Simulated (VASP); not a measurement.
A run of VASP 6.6.1 is set up as follows.

File INCAR:

```
ALGO     = Normal         # electronic algorithm
EDIFF    = 1E-7           # SCF threshold, eV
EDIFFG   = -0.01          # ionic threshold
ENCUT    = 600            # plane-wave cutoff, eV
GGA      = PE             # functional
IBRION   = 2              # ionic algorithm
ISIF     = 3              # what is computed and relaxed
ISMEAR   = 0              # smearing method
LASPH    = T              # aspherical terms in the spheres
LCHARG   = F              # write CHGCAR
LREAL    = F              # projectors in reciprocal space
LWAVE    = F              # write WAVECAR
NELM     = 100            # most SCF steps
NSW      = 100            # ionic steps
PREC     = Accurate       # precision mode
SIGMA    = 0.1            # smearing width, eV
```

The input KPOINTS:

```
k-points
0
Gamma
  10 10 10
```

Contents of POSCAR:

```
Al2O
1.0
    0.0000000000      3.6248322484      3.6248322484
    3.6248322484      0.0000000000      3.6248322484
    3.6248322484      3.6248322484      0.0000000000
Al O
4 2
Direct
    0.6250000000      0.1250000000      0.6250000000
    0.6250000000      0.6250000000      0.1250000000
    0.1250000000      0.6250000000      0.6250000000
    0.6250000000      0.6250000000      0.6250000000
    0.0000000000      0.0000000000      0.0000000000
    0.2500000000      0.2500000000      0.2500000000
```

Potentials or basis: VASP PAW PBE potentials, release 64 (Al, O).

Run with:

```sh
$ cat potpaw_PBE.64/Al/POTCAR potpaw_PBE.64/O/POTCAR > POTCAR
$ mpirun -np 1 vasp_std > vasp.out
```

(1) Predict the relaxed cell.

(2) Estimate the space group after relaxing (to 0.05 Å).

(3) What does it give for the band gap on the k mesh?

(4) What does it give for the relaxed volume?

Answers

(1) a = 5.130 Å, b = 5.130 Å, c = 5.130 Å, α = 60.00°, β = 60.00°, γ = 60.00°.

(2) Fd-3m (No. 227).

(3) none (metal or under the smearing width).

(4) 15.91 Å³/atom.

The PBE cell relaxation behind this (6 atoms in its input) took 77 s (wall time) on one MPI rank of Intel Xeon 6975P-C (Granite Rapids). The host was shared, so the time is rough.
